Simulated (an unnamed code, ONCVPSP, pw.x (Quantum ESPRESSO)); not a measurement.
# Equation-of-state test of one ONCV potential (Mg (Z = 12))

| Property | Result |
| --- | --- |
| Element | Mg (Z = 12) |
| Generator | ONCVPSP 4.0.1 |
| Type | optimised norm-conserving Vanderbilt (ONCV) |
| Functional | PBE |
| Relativity | scalar-relativistic |
| Frozen core | [Ne] |
| Valence charge | 2 |
| Reference configuration | 3s2 |
| Partial waves | 3s: rc 2.35 bohr, ncon 4, nbas 7, qcut 2.6 1/bohr, 2 projectors, debl 2.1 Ha; p scattering state at 0.05 Ha: rc 2.00 bohr, ncon 4, nbas 8, qcut 4.4 1/bohr, 2 projectors, debl 3.8 Ha; d scattering state at 0.02 Ha: rc 1.85 bohr, ncon 4, nbas 7, qcut 6.2 1/bohr, 2 projectors, debl 0.4 Ha |
| Local potential | polynomial inside 1.65 bohr (lpopt 5, dvloc0 1 Ha) |
| Core correction | Teter function, fcfact 4, rcfact 1.15 |

Crystal test: bcc Mg in pw.x 7.5, no spin, 13³ k-points, Fermi–Dirac smearing 0.01 Ry, cutoffs 50/200 Ry. The reference is all-electron LAPW (unnamed code) with the same functional, mesh and smearing; V0 and B0 come from Birch–Murnaghan fits to the pressures at five volumes. Errors are pseudo minus all-electron; Δ is the rms difference of the E(V) curves that follow from these fits, minima aligned, over ±6 % about the mean V0. Mesh and smearing are coarse, so the numbers serve the comparison and aren't converged zero-temperature values; the lattice is a test structure that the element need not adopt.

```
V (Å³/atom)  P all-electron (GPa)  P pseudo (GPa)
     21.727                  2.20            2.65
     22.298                  1.13            1.56
     22.870                  0.19            0.59
     23.442                 -0.65           -0.26
     24.014                 -1.38           -1.01
```

All-electron: a0 = 3.583 Å (V0 = 22.99 Å³/atom), B0 = 34.7 GPa.

Pseudopotential: mean pressure error (GPa): +0.41; a0 (Å): 3.597; a0 error (%): +0.39; B0 error (%): -2.2; Δ (meV/atom): 2.0.

At the middle volume, how do free energy and pressure move when the wave cutoff is lowered (ecutrho kept at four times it)?

```csv
cutoff (Ry),shift of F (meV/atom),shift of P (GPa)
22,+6.9,+0.02
30,+4.9,-0.04
40,+0.8,-0.01
```

The 8 pw.x runs together took about 29 s on one core of a shared server CPU.
